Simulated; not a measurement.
Cu Kα1 powder pattern (kinematic, no thermal factors).
```tsv
2θ (°)	relative intensity
25.64	100
32.80	27
36.14	7
37.02	31
40.87	35
41.70	32
48.88	7
56.31	4
56.97	4
58.89	9
60.11	16
64.06	8
69.33	7
74.17	3
74.99	17
75.25	5
76.69	7
78.83	2
83.48	11
86.71	5
88.36	2
```

The pattern is computed from a structure relaxed with DFT PBE, scalar-relativistic, plane waves, PAW. No spin polarisation. Its elements are C.

**Question.** Give the structure.

**Answer.** C.
Space group Cmcm (No. 63). a = 4.853 Å, b = 4.967 Å, c = 4.413 Å, α = 90.00°, β = 90.00°, γ = 90.00°
```csv
atom,site,symmetry,x,y,z
C,16h,1,0.8357,0.1425,0.4273
```

A pattern alone doesn't exclude other cells with like lines; this is the one computed.

Another cell of C relaxed alike, in Fd-3m, lies 0.41 eV/atom lower, so this cell isn't the stable form at this level.

The cell was found from a structure generator's guess, not taken from experiment.

Timing: 3 of the runs behind this (inputs of 2 to 8 atoms) took 12 s to 4.2 min of wall time each, on one thread of Intel Xeon at 2.5 GHz (Skylake/Cascade Lake). The hosts were shared, so the times are rough. The program was a development build.
